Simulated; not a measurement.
Cu Kα1 powder pattern (kinematic, no thermal factors).
```json
{"2θ (°)": "20.98", "relative intensity": "62", "assignment": "1 1 1"}
{"2θ (°)": "34.60", "relative intensity": "7", "assignment": "2 2 0"}
{"2θ (°)": "40.81", "relative intensity": "100", "assignment": "3 1 1"}
{"2θ (°)": "42.72", "relative intensity": "72", "assignment": "2 2 2"}
{"2θ (°)": "49.74", "relative intensity": "22", "assignment": "4 0 0"}
{"2θ (°)": "54.55", "relative intensity": "14", "assignment": "3 3 1"}
{"2θ (°)": "62.00", "relative intensity": "2", "assignment": "4 2 2"}
{"2θ (°)": "66.22", "relative intensity": "30", "assignment": "5 1 1"}
{"2θ (°)": "72.98", "relative intensity": "30", "assignment": "4 4 0"}
{"2θ (°)": "76.92", "relative intensity": "10", "assignment": "5 3 1"}
{"2θ (°)": "87.17", "relative intensity": "11", "assignment": "5 3 3"}
{"2θ (°)": "88.43", "relative intensity": "27", "assignment": "6 2 2"}
```

The pattern is computed from a structure relaxed with DFT PBE, scalar-relativistic, plane waves, PAW. No spin polarisation. Its elements are Mo, Si, Ti.

Question: Give the structure.

Answer: TiSiMo₄.
Space group F-43m (No. 216). a = 7.327 Å, b = 7.327 Å, c = 7.327 Å, α = 90.00°, β = 90.00°, γ = 90.00°
```
atom  site  symmetry       x       y       z
  Ti    4a      -43m  0.0000  0.0000  0.0000
  Si    4c      -43m  0.2500  0.2500  0.2500
  Mo   16e       .3m  0.8754  0.3754  0.1246
```

A pattern alone doesn't exclude other cells with like lines; this is the one computed.

Another cell of TiSiMo4 relaxed alike, in P-6m2, lies 153 meV/atom lower, so this cell isn't the stable form at this level.

The cell was found from a structure generator's guess, not taken from experiment.

Wall time of the runs with 6 atoms in the input, where recorded: PBE cell relaxation (2 runs), 71 s to 2 min each; PBE single point, 97 s. They ran on one thread of Arm Neoverse V2. Launch command: `dft run input.yaml --threads 1 --pin off --max-ram 2560MiB --backend cpu --events-out ev --progress --plain --runs-dir out`. This isn't a like-for-like benchmark. The hosts were shared, and the program was a development build.
